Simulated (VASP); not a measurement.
Write the native input for VASP 6.6.1 that does the following.

```
Task                   : single point
Functional             : PBEsol
Dispersion             : D4
Potentials or basis    : VASP PAW PBE potentials, release 64 (S, Mo_sv, Se)
Cutoff                 : 520 eV
k mesh                 : 12 × 12 × 1
Occupations            : gaussian, width 0.03 eV
Spin                   : no spin polarisation
Dipole correction      : yes
Further INCAR settings : ALGO = Normal; EDIFF = 1e-06; NBANDS = 20
```

The structure of MoSeS lies in POSCAR:

```
MoSeS
1.0
    3.2400000000      0.0000000000      0.0000000000
   -1.6200000000      2.8059223083      0.0000000000
    0.0000000000      0.0000000000     17.2000000000
S Mo Se
1 1 1
Direct
    0.6666670000      0.3333330000      0.4069767442
    0.3333330000      0.6666670000      0.4959302326
    0.6666670000      0.3333330000      0.5930232558
```

The cell was built by a generator and needn't be a form met in nature.

One way to write it, as run:

INCAR

```
PREC = Accurate ; ENCUT = 520
EDIFF = 1E-6 ; ISMEAR = 0
SIGMA = 0.03 ; LREAL = False
LASPH = True ; NELM = 100
ALGO = Normal ; ISIF = 2
LWAVE = False ; LCHARG = True
LDIPOL = True ; IDIPOL = 3
DIPOL = 0.5 0.5 0.499 ; GGA = PS
IVDW = 13 ; LELF = True
LVHAR = True ; LVACPOTAV = True
NBANDS = 20
```

KPOINTS

```
regular mesh
0
Gamma
  12 12 1
```

Potentials or basis: VASP PAW PBE potentials, release 64 (S, Mo_sv, Se).

Command:

```sh
$ cat potpaw_PBE.64/S/POTCAR potpaw_PBE.64/Mo_sv/POTCAR potpaw_PBE.64/Se/POTCAR > POTCAR
$ mpirun -np 1 vasp_std > vasp.out
```

Results of the run:

| Quantity | Value |
| --- | --- |
| Largest force | 0.502 eV/Å |
| Band gap on the k mesh | 1.57 eV, indirect (least direct gap 1.58 eV) |
| Dispersion energy per atom | -0.175 eV |
| Ionisation potential of the upper face | 5.37 eV |

Caveat: the PAW data sets were made with another functional, which shifts forces and pressure a little.

Run time: 67 s on 1 thread of Intel(R) Xeon(R) Platinum 8488C (Sapphire Rapids) (shared host), peak memory 0.27 GiB.
